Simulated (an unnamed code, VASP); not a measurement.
# Two plane-wave programs on In

```
In
1.0
    -1.75015    1.75015    1.75015
     1.75015   -1.75015    1.75015
     1.75015    1.75015   -1.75015
In
1
Direct
  0.00000 0.00000 0.00000
```

The cell was built by a generator and needn't be a form met in nature.

Alike in both runs: task relaxation of cell and atoms; functional r2SCAN; k mesh 10 × 10 × 10; occupations fermi-dirac, width 0.05 eV; no spin polarisation.

```csv
,VASP,unnamed code
version,VASP 6.6.1,unnamed code
potentials or method,"VASP PAW PBE potentials, release 64 (In_d)",PAW plane waves
plane-wave cutoff (eV),600,500
valence electrons in the cell,13,13
```

VASP gave:

- relaxed volume (Å³/atom): 26.60
- relaxed cell length with the largest relative difference (Å): 3.257
- energy change over the relaxation (meV/atom): -196

Estimate the unnamed code's values.

relaxed volume (Å³/atom): 26.53; relaxed cell length with the largest relative difference (Å): 3.254; energy change over the relaxation (meV/atom): -193.

Caveats: the volume moved by over 15 %; the PAW data sets were made with another functional, which shifts forces and pressure a little (VASP).

How long it took:

- unnamed code: 8.6 s of wall time on 2 threads of an Arm Neoverse V2, started by `dft run input.yaml --threads 2 --pin off --max-ram 3584MiB --backend cpu --events-out ev --progress --plain --runs-dir out`.

Each run was timed once on a shared host, so it is rough. The unnamed code's time covers its whole relaxation, of 6 steps. The unnamed code was a development build. These times show the scale of the cost.
